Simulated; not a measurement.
AlB2-type ScSi₂

Computed with an electronic-structure code (plane waves, PAW, 420 eV cutoff): PBE, scalar-relativistic, no spin polarisation, Γ-centred 10×10×10 mesh, 0.05 eV Gaussian smearing; PAW files: the program's generated set soft_2.

```xyz
3
Lattice="4.0335 0.0000 0.0000 -2.0167 3.4931 0.0000 0.0000 0.0000 3.6309" Properties=species:S:1:pos:R:3 pbc="T T T"
Sc    0.0000    0.0000    0.0000
Si    0.0000    2.3287    1.8155
Si    2.0167    1.1644    1.8155
```

The Crystallography Open Database holds a cell of this formula and space group, from which this one stands far in volume, proportions or bonds. The database's entry of this formula in the relaxed cell's space group, P6/mmm, has axes of 3.662 × 3.662 × 3.879 Å and 15.02 Å³/atom (1994), the relaxed one 4.033 × 4.033 × 3.631 Å and 17.05.

The geometry was relaxed with PBE and stays fixed; the gap of the first row includes a band path, the others are on their meshes. A negative pressure means that the level wants a smaller cell.

| level | k-mesh | gap (eV) | P (GPa) | rough cost (core-min) |
| --- | --- | --- | --- | --- |
| PBE | 10×10×10 | metal | 0.0 | – |

Problem. What do the gap and the pressure become under LDA (10×10×10)?

Solution. Gap zero (metallic), pressure -5.4 GPa; cost of the order of 4 core-seconds.

Problem. What do the gap and the pressure become under PBEsol (10×10×10)?

Solution. Gap zero (metallic), pressure -2.8 GPa; cost about 4 core-seconds.

Problem. What do the gap and the pressure become under PBE with spin–orbit coupling (10×10×10)?

Solution. Gap zero (metallic), pressure 0.0 GPa; cost about 30 core-seconds.

Problem. Give the gap and the pressure for r²SCAN (10×10×10, 500 eV).

Solution. Gap zero (metallic), pressure -1.2 GPa; cost of the order of 12 core-seconds.

**Reading the ladder.**

To first order a pressure P at this geometry moves the equilibrium volume by ΔV/V ≈ P/B0, with B0 = 89 GPa from PBE's equation of state: r²SCAN −1.18/89.5 = −1.3 %, about 16.8 Å³/atom; PBEsol −2.84/89.5 = −3.2 %, about 16.5 Å³/atom; LDA −5.40/89.5 = −6.0 %, about 16.0 Å³/atom (from 17.05). These are estimates, not relaxations, and those over 6 % overshoot where the cell shrinks, since it stiffens.

The pressures rise from LDA over PBEsol to PBE. The gradient terms favour an uneven density and so weaken the binding; PBEsol's are smaller than PBE's, and LDA has none.

The cell is a metal with an odd number of electrons, and spin polarisation wasn't tried.

Pressures are a third of the stress tensor's trace; costs are rough, on shared cores (Arm Neoverse V1).

The relaxed cell is wider in the plane and shorter along c than the database entry, a mismatch that the choice of functional doesn't explain: even LDA's estimated 16.0 Å³/atom stays above the entry's 15.02. The likely cause is the composition of the model. AlB2-type rare-earth silicides are typically silicon-deficient, and a full, flat honeycomb on the database axes would need Si–Si contacts shorter than a typical Si=Si double bond. Vacancies let the neighbouring atoms relax towards the empty sites, so the averaged lattice can contract in the plane without such contacts. The fully occupied layer calculated here instead expands until its bonds are close to those of elemental silicon. The entry therefore probably describes a defective, averaged structure under an idealised formula, and the mismatch is no measure of PBE's accuracy for ordered ScSi₂. Spin–orbit coupling leaves the pressure unchanged at the printed precision, as expected for such light elements. Whether the flat silicon layer is stable against buckling remains open.
